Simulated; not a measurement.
This run works on a generated trial structure, not on a known crystal.

Input and command of a plane-wave DFT calculation:

```yaml
crystal:
  lattice:
    - [5.18703291, 0.0, 0.0]
    - [0.0, 5.18703291, 0.0]
    - [0.0, 0.0, 5.18703291]
  atoms:
    - { symbol: Sr, position: [0.5, 0.0, 0.5] }
    - { symbol: Sr, position: [0.0, 0.5, 0.5] }
    - { symbol: Sr, position: [0.5, 0.5, 0.0] }
    - { symbol: Sn, position: [0.5, 0.5, 0.5] }
    - { symbol: O, position: [0.0, 0.0, 0.0] }
basis:
  ecutwfc: 420
kpoints:
  mp_grid: { grid: [4, 4, 4] }
hamiltonian:
  xc: pbe
scf:
  occupations: { method: gaussian, width: 0.1 }
  lower_state_search: "off"
output:
  forces: true
  stress: true
  eigenvalues: true
relax:
  adjacent_minimum: "off"
  f_tol: 0.04
  max_steps: 70
  cell: { stress_tol: 0.4 }
```

```bash
dft run input.yaml --threads 1 --pin off --max-ram 2560MiB --backend cpu --events-out ev --progress --plain --runs-dir out
```

Processor: Intel(R) Xeon(R) Processor @ 2.50GHz (Skylake/Cascade Lake), 1 thread, on a host shared with other jobs.

How long does it run, and how much memory does it take?

About 84 s, peak memory 0.48 GiB. It solves 30 bands at 10 k points (after reduction by symmetry) with about 4697 plane waves (on the last cell), in 79 SCF iterations over 9 ionic steps.
